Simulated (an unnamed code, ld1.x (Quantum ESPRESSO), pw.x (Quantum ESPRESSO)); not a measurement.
From atom to crystal: ultrasoft potential for iridium (Ir)

- Element: Ir (Z = 77)
- Generator: ld1.x (Quantum ESPRESSO) 7.5
- Type: ultrasoft
- Functional: LDA (PW92)
- Relativity: scalar-relativistic
- Frozen core: [Kr] 4d10 4f14 5s2
- Valence charge: 15
- Reference configuration: 5p6 5d7 6s2 6p0
- Partial waves: 6s (bound): rcut 1.70, rcutus 2.15 bohr; 6s channel at 0.1 Ry: rcut 1.70, rcutus 2.15 bohr; 5p (bound): rcut 1.55, rcutus 1.75 bohr; 6p (bound, empty): rcut 1.55, rcutus 1.75 bohr; 5d (bound): rcut 1.60, rcutus 1.95 bohr; 5d channel at 2.35 Ry: rcut 1.60, rcutus 1.95 bohr
- Local potential: all-electron potential smoothed inside 2.00 bohr (lloc = -1)
- Core correction: none
- Augmentation charge: PSQ, radius 1.50 bohr

Atomic tests: cutoffs needed: 30 Ry and 55 Ry (the cutoffs (Ry, on a coarse ladder) from which the occupation-weighted sum of valence levels, in a spherical-Bessel basis at the reference potential, stays within 10 and 1 mRy of its value at 400 Ry); ghost test: ghost state, extra bound levels that the all-electron valence spectrum of the same l lacks: s at -55.6 eV; a true bound ghost makes a file unfit for plane-wave use (spherical-Bessel basis up to 400 Ry, 20 bohr box); configuration tests: 2 of 9 tests not solved or not reliable.

Crystal test: sc Ir in pw.x 7.5, no spin, 13³ k-points, Fermi–Dirac smearing 0.01 Ry, cutoffs 70/560 Ry. The reference is all-electron LAPW (unnamed code) with the same functional, mesh and smearing; V0 and B0 come from Birch–Murnaghan fits to the pressures at five volumes. Errors are pseudo minus all-electron; Δ is the rms difference of the E(V) curves that follow from these fits, minima aligned, over ±6 % about the mean V0. Mesh and smearing are coarse, so the numbers serve the comparison and aren't converged zero-temperature values; the lattice is a test structure that the element need not adopt.

All-electron: a0 = 2.529 Å (V0 = 16.17 Å³/atom), B0 = 288.0 GPa.

Question: How far does the potential miss the all-electron equation of state?

Answer: mean pressure error (GPa): -34.39. The pressure does not cross zero within the volumes sampled, so no fit is given. This is a poor potential for the solid. Note: ghost state, extra bound levels that the all-electron valence spectrum of the same l lacks: s at -55.6 eV. A true bound ghost makes a file unfit for plane-wave use. Atomic configuration tests: 2 of 9 tests not solved or not reliable.

```tsv
V (Å³/atom)	P all-electron (GPa)	P pseudo (GPa)
15.253	19.40	-19.66
15.655	10.09	-26.32
16.056	2.06	-32.04
16.457	-4.87	-36.95
16.859	-10.85	-41.14
```

Question: At the middle volume, how do free energy and pressure move when the wave cutoff is lowered (ecutrho held at 560 Ry)?

Answer:

```tsv
cutoff (Ry)	shift of F (meV/atom)	shift of P (GPa)
32	+1148.5	-39.57
42	+215.1	-6.12
56	+82.1	-2.05
```

Input at the middle volume:

```
&control
  calculation='scf', prefix='x', pseudo_dir='./', outdir='./tmp', tstress=.true., disk_io='low'
/
&system
  ibrav=0, nat=1, ntyp=1, ecutwfc=70, ecutrho=560, nbnd=15,
  occupations='smearing', smearing='fd', degauss=0.01
/
&electrons
  conv_thr=1e-09, mixing_beta=0.4, electron_maxstep=70
/
ATOMIC_SPECIES
Ir 1.0 Ir.UPF
CELL_PARAMETERS angstrom
  2.52277849 0.00000000 0.00000000
  0.00000000 2.52277849 0.00000000
  0.00000000 0.00000000 2.52277849
ATOMIC_POSITIONS crystal
Ir 0.0000 0.0000 0.0000
K_POINTS automatic
13 13 13 0 0 0
```

```bash
pw.x < Ir.scf.in > Ir.scf.out
```

Lines of the output:

```
Message from routine setup:
     using ibrav=0 with symmetry is DISCOURAGED, use correct ibrav instead
     lattice parameter (alat)  =       4.7674  a.u.
     unit-cell volume          =     108.3513 (a.u.)^3
     number of electrons       =        15.00
     number of Kohn-Sham states=           15
     kinetic-energy cutoff     =      70.0000  Ry
     charge density cutoff     =     560.0000  Ry
     scf convergence threshold =      1.0E-09
     Exchange-correlation= PW
     number of k points=    84  Fermi-Dirac smearing, width (Ry)=  0.0100
     iteration #  1     ecut=    70.00 Ry     beta= 0.40
     total energy              =    -163.22755250 Ry
     estimated scf accuracy    <       1.90598805 Ry
     iteration #  2     ecut=    70.00 Ry     beta= 0.40
     total energy              =    -163.20397541 Ry
     estimated scf accuracy    <       0.30075275 Ry
     iteration #  3     ecut=    70.00 Ry     beta= 0.40
     total energy              =    -163.29124202 Ry
     estimated scf accuracy    <       0.01523727 Ry
     iteration #  4     ecut=    70.00 Ry     beta= 0.40
     total energy              =    -163.29309497 Ry
     estimated scf accuracy    <       0.00662456 Ry
     iteration #  5     ecut=    70.00 Ry     beta= 0.40
     total energy              =    -163.29303674 Ry
     estimated scf accuracy    <       0.00110763 Ry
     iteration #  6     ecut=    70.00 Ry     beta= 0.40
     total energy              =    -163.29327518 Ry
     estimated scf accuracy    <       0.00040251 Ry
     iteration #  7     ecut=    70.00 Ry     beta= 0.40
     total energy              =    -163.29322868 Ry
     estimated scf accuracy    <       0.00009435 Ry
     iteration #  8     ecut=    70.00 Ry     beta= 0.40
     total energy              =    -163.29325523 Ry
     estimated scf accuracy    <       0.00000340 Ry
     iteration #  9     ecut=    70.00 Ry     beta= 0.40
     total energy              =    -163.29325540 Ry
     estimated scf accuracy    <       0.00000216 Ry
     iteration # 10     ecut=    70.00 Ry     beta= 0.40
     total energy              =    -163.29325477 Ry
     estimated scf accuracy    <       0.00000107 Ry
     iteration # 11     ecut=    70.00 Ry     beta= 0.40
     the Fermi energy is    19.4040 ev
!    total energy              =    -163.29325498 Ry
     estimated scf accuracy    <          7.5E-10 Ry
     smearing contrib. (-TS)   =      -0.00498636 Ry
     The total energy is F=E-TS. E is the sum of the following terms:
     one-electron contribution =     -44.07544669 Ry
     hartree contribution      =      33.17566441 Ry
     xc contribution           =     -18.47959825 Ry
     ewald contribution        =    -133.90888810 Ry
     convergence has been achieved in  11 iterations
          total   stress  (Ry/bohr**3)                   (kbar)     P=     -320.38
```

The run at the middle volume (84 k-points, 11 iterations) took about 17 s on one core of a shared host (Neoverse-V1, 64 threads, 503 GiB, load 15).
